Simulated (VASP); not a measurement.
**Na2Se in VASP: one cell, several levels of theory**

What does VASP give for antifluorite Na2Se, under -5.8 % equal strain in all directions, the cell held fixed? Runs: PBE, r2SCAN. The results are then set beside those of the unnamed code for the same cell.

The runs shown are made with VASP 6.6.1. PAW datasets, plane waves. Calculated at 0 K for a non-magnetic cell.

## (1) Starting point

The cell comes from an earlier relaxation with r2SCAN in another program.

The symmetry is Fm-3m (No. 225, cubic); a = 6.387 Å in the conventional setting, 21.72 Å³ an atom. Near Se stand 8 Na at 2.77 Å; near Na stand 4 Se at 2.77 Å.

The structure in full:

```xyz
3
Lattice="0.0000 3.1937 3.1937 3.1937 0.0000 3.1937 3.1937 3.1937 0.0000" Properties=species:S:1:pos:R:3 pbc="T T T"
Se    0.0000    0.0000    0.0000
Na    1.5968    1.5968    1.5968
Na    4.7905    4.7905    4.7905
```

## (2) Single point with PBE

INCAR

```
ENCUT = 520.000000
SIGMA = 0.020000
EDIFF = 1.00e-07
GGA = PE
PREC = Accurate
IBRION = -1
ISIF = 2
ISMEAR = -1
NBANDS = 17
NELM = 120
NSW = 0
LASPH = .TRUE.
LCHARG = .FALSE.
LWAVE = .FALSE.
LREAL = .FALSE.
```

KPOINTS

```
KPOINTS created by Atomic Simulation Environment
0
Gamma
6 6 6
0 0 0
```

KPOINTS_OPT

```
special points
6
Reciprocal
0.0000000000 0.0000000000 0.0000000000 1
0.5000000000 0.0000000000 0.5000000000 1
0.6250000000 0.2500000000 0.6250000000 1
0.3750000000 0.3750000000 0.7500000000 1
0.5000000000 0.5000000000 0.5000000000 1
0.5000000000 0.2500000000 0.7500000000 1
```

POSCAR

```
Se Na
 1.0000000000000000
     0.0000000000000000    3.1936547969000002    3.1936547969000002
     3.1936547969000002    0.0000000000000000    3.1936547969000002
     3.1936547969000002    3.1936547969000002    0.0000000000000000
 Se  Na
   1   2
Cartesian
  0.0000000000000000  0.0000000000000000  0.0000000000000000
  1.5968273984499999  1.5968273984499999  1.5968273984499999
  4.7904821953499992  4.7904821953499992  4.7904821953499992
```

Potentials: the recommended PBE PAW datasets, 20 valence electrons in the neutral cell.

Started as:

```bash
> mpirun -np 1 vasp_std
```

Standard output, without the iteration lines:

```text
POSCAR found type information on POSCAR SeNa
 POSCAR found :  2 types and       3 ions
 LDA part: xc-table for (Slater+PW92), standard interpolation
 POSCAR, INCAR and KPOINTS ok, starting setup
 FFT: planning ... GRIDC
 FFT: planning ... GRID_SOFT
 FFT: planning ... GRID
 WAVECAR not read
 entering main loop
 Start KPOINTS_OPT (optional k-point list driver)
k-point batch [1-6\6]
```

OSZICAR:

```text
N       E                     dE             d eps       ncg     rms          rms(c)
DAV:   1     0.147339079412E+03    0.14734E+03   -0.10714E+04   544   0.128E+03
DAV:   2    -0.133428402669E-01   -0.14735E+03   -0.14274E+03   600   0.319E+02
DAV:   3    -0.945125364711E+01   -0.94379E+01   -0.93832E+01   636   0.828E+01
DAV:   4    -0.960406987212E+01   -0.15282E+00   -0.15269E+00   679   0.114E+01
DAV:   5    -0.960618542646E+01   -0.21156E-02   -0.21155E-02   718   0.138E+00    0.307E+00
DAV:   6    -0.908346906375E+01    0.52272E+00   -0.78671E-01   708   0.431E+00    0.188E+00
DAV:   7    -0.901801801285E+01    0.65451E-01   -0.29292E-01   655   0.239E+00    0.984E-01
DAV:   8    -0.902583345774E+01   -0.78154E-02   -0.13389E-02   575   0.106E+00    0.174E-01
DAV:   9    -0.902639679835E+01   -0.56334E-03   -0.20741E-03   653   0.456E-01    0.940E-02
DAV:  10    -0.902663681462E+01   -0.24002E-03   -0.31117E-04   595   0.109E-01    0.265E-02
DAV:  11    -0.902666205257E+01   -0.25238E-04   -0.56283E-05   612   0.864E-02    0.133E-02
DAV:  12    -0.902666457991E+01   -0.25273E-05   -0.19805E-05   611   0.194E-02    0.142E-02
DAV:  13    -0.902666463510E+01   -0.55197E-07   -0.15100E-06   689   0.670E-03    0.972E-04
DAV:  14    -0.902666456017E+01    0.74935E-07   -0.10957E-07   591   0.182E-03
   1 F= -.90266646E+01 E0= -.90266646E+01  d E =-.598960E-12
       N       E                     dE             ncg
DAV:   1    -0.316928986351E+03   -0.39782E+04      204
DAV:   2    -0.117729687079E+04   -0.86037E+03      228
DAV:   3    -0.122971164329E+04   -0.52415E+02      267
DAV:   4    -0.123044415726E+04   -0.73251E+00      214
DAV:   5    -0.123045628088E+04   -0.12124E-01      270
DAV:   6    -0.123045658284E+04   -0.30196E-03      229
DAV:   7    -0.123045659406E+04   -0.11216E-04      287
DAV:   8    -0.123045659454E+04   -0.47562E-06      237
DAV:   9    -0.123045659455E+04   -0.17314E-07      175
```

The lines after F= are the extra pass for the points of KPOINTS_OPT, at fixed density; their E is not a total energy.

OUTCAR, selected sections:

```text
k-points           NKPTS =     16   k-points in BZ     NKDIM =     16   number of bands    NBANDS=     17

   NELECT =      20.0000    total number of electrons

   dimension x,y,z NGX =    36 NGY =   36 NGZ =   36
   dimension x,y,z NGXF=    72 NGYF=   72 NGZF=   72

  energy-cutoff  :      520.00
  volume of cell :       65.15
      direct lattice vectors                 reciprocal lattice vectors
     0.000000000  3.193654797  3.193654797    -0.156560440  0.156560440  0.156560440
     3.193654797  0.000000000  3.193654797     0.156560440 -0.156560440  0.156560440
     3.193654797  3.193654797  0.000000000     0.156560440  0.156560440 -0.156560440

 k-points in reciprocal lattice and weights: KPOINTS created by Atomic Simulation Env
   0.00000000  0.00000000  0.00000000       0.005
   0.16666667  0.00000000  0.00000000       0.037
   0.33333333  0.00000000  0.00000000       0.037
   0.50000000  0.00000000  0.00000000       0.019
   0.16666667  0.16666667  0.00000000       0.028
   0.33333333  0.16666667  0.00000000       0.111
   0.50000000  0.16666667  0.00000000       0.111
  -0.33333333  0.16666667  0.00000000       0.111
[... 8 more k-points ...]

 E-fermi :   1.2826

 k-point     1 :       0.0000    0.0000    0.0000
  band No.  band energies     occupation
      1     -21.4504      2.00000
      2     -21.4504      2.00000
      3     -21.4504      2.00000
      4     -21.3816      2.00000
      5     -21.3815      2.00000
      6     -21.3815      2.00000
      7     -10.0880      2.00000
      8       0.7910      2.00000
      9       0.7910      2.00000
     10       0.7910      2.00000
     11       3.4372      0.00000
     12       8.4609      0.00000
     13       8.4609      0.00000
     14       8.4609      0.00000
     15      10.0641      0.00000
     16      10.0641      0.00000
     17      12.0521      0.00000

 k-point     2 :       0.1667    0.0000    0.0000
  band No.  band energies     occupation
      1     -21.4480      2.00000
      2     -21.4462      2.00000
      3     -21.4462      2.00000
      4     -21.3893      2.00000
      5     -21.3865      2.00000
      6     -21.3865      2.00000
      7     -10.0065      2.00000
      8       0.0242      2.00000
      9       0.7457      2.00000
     10       0.7457      2.00000
     11       4.3461      0.00000
     12       8.2235      0.00000
     13       8.5625      0.00000
     14       8.5625      0.00000
     15       9.5830      0.00000
     16       9.5830      0.00000
     17      11.3925      0.00000

 k-point     3 :       0.3333    0.0000    0.0000
  band No.  band energies     occupation
      1     -21.4408      2.00000
      2     -21.4344      2.00000
      3     -21.4344      2.00000
      4     -21.4073      2.00000
      5     -21.3998      2.00000
      6     -21.3998      2.00000
      7      -9.8359      2.00000
      8      -0.9442      2.00000
      9       0.6602      2.00000
     10       0.6602      2.00000
     11       5.3940      0.00000
     12       7.9355      0.00000
     13       8.0131      0.00000
     14       8.0131      0.00000
     15      10.6252      0.00000
     16      10.6252      0.00000
     17      11.3404      0.00000

 k-point     4 :       0.5000    0.0000    0.0000
  band No.  band energies     occupation
      1     -21.4318      2.00000
      2     -21.4216      2.00000
      3     -21.4191      2.00000
      4     -21.4191      2.00000
      5     -21.4158      2.00000
      6     -21.4158      2.00000
      7      -9.7463      2.00000
      8      -1.3223      2.00000
      9       0.6197      2.00000
     10       0.6197      2.00000
     11       5.6665      0.00000
     12       7.7353      0.00000
     13       7.7353      0.00000
     14       7.8026      0.00000
     15      12.5190      0.00000
     16      12.5190      0.00000
     17      12.6056      0.00000

 k-point     5 :       0.1667    0.1667    0.0000
  band No.  band energies     occupation
      1     -21.4546      2.00000
      2     -21.4546      2.00000
      3     -21.4286      2.00000
      4     -21.4092      2.00000
      5     -21.3790      2.00000
      6     -21.3790      2.00000
      7      -9.9796      2.00000
      8       0.0137      2.00000
      9       0.6203      2.00000
     10       0.6203      2.00000
     11       4.6024      0.00000
     12       7.8736      0.00000
     13       8.3097      0.00000
     14       8.9694      0.00000
     15       8.9694      0.00000
     16      10.4576      0.00000
     17      12.6777      0.00000

 k-point     6 :       0.3333    0.1667    0.0000
  band No.  band energies     occupation
      1     -21.4551      2.00000
      2     -21.4532      2.00000
      3     -21.4342      2.00000
      4     -21.4084      2.00000
      5     -21.3833      2.00000
      6     -21.3819      2.00000
      7      -9.8389      2.00000
      8      -0.6831      2.00000
      9       0.4554      2.00000
     10       0.5008      2.00000
     11       5.4170      0.00000
     12       7.4459      0.00000
     13       7.8487      0.00000
     14       8.8807      0.00000
     15       9.8853      0.00000
     16      11.2685      0.00000
     17      12.2423      0.00000

 k-point     7 :       0.5000    0.1667    0.0000
  band No.  band energies     occupation
      1     -21.4564      2.00000
      2     -21.4449      2.00000
      3     -21.4418      2.00000
      4     -21.3979      2.00000
      5     -21.3939      2.00000
      6     -21.3899      2.00000
      7      -9.7206      2.00000
      8      -1.1270      2.00000
      9       0.2140      2.00000
     10       0.4979      2.00000
     11       5.9619      0.00000
     12       6.8410      0.00000
     13       8.3336      0.00000
     14       8.6145      0.00000
     15      10.7814      0.00000
     16      12.4722      0.00000
     17      13.3320      0.00000

[... the tables of k-points 8 to 16 left out ...]

  Total        3.2289278      3.2289278      3.2289278      0.0000000      0.0000000      0.0000000
  in kB       79.4099646     79.4099646     79.4099646      0.0000000      0.0000000      0.0000000
  external PRESSURE =      79.4099646 kB  Pullay stress =       0.0000000 kB

 POSITION                                       TOTAL-FORCE (eV/Angst)
 -----------------------------------------------------------------------------------
      0.00000      0.00000      0.00000         0.000000      0.000000      0.000000
      1.59683      1.59683      1.59683        -0.000000     -0.000000      0.000000
      4.79048      4.79048      4.79048        -0.000000      0.000000     -0.000000
 -----------------------------------------------------------------------------------
    total drift:                                0.000000      0.000000      0.000000

  FREE ENERGIE OF THE ION-ELECTRON SYSTEM (eV)
  ---------------------------------------------------
  free  energy   TOTEN  =        -9.0266645602 eV

  energy  without entropy=       -9.0266645602  energy(sigma->0) =       -9.02666456
```

Hardware: 1 MPI rank of Intel Xeon 6975P-C, shared host.

The levels at the points of KPOINTS_OPT are read from vasprun.xml.

Band energies at the special points (eV, zero at the top of v, the last band that the electrons fill by count):

```
point    v−1      v     c   c+1
    Γ   0.00   0.00  2.65  7.67
    X  -0.61  -0.61  3.50  5.85
    U  -1.23  -0.47  4.31  6.65
    K  -1.23  -0.47  4.31  6.65
    L  -0.17  -0.17  4.88  6.94
    W  -1.34  -0.79  4.71  7.32
```

The PBE gap is 2.65 eV, direct at Γ. The pressure is 7.94 GPa; the forces vanish within 0.01 eV/Å.

(Part 1 of 2 ends here.)

Wall time of the runs with 3 atoms in the input: PBE single point, 10 s; r2SCAN single point, 47 s. They ran on one MPI rank of Intel Xeon 6975P-C. Each time covers all that its run computed. The machines were shared, so the times are rough.
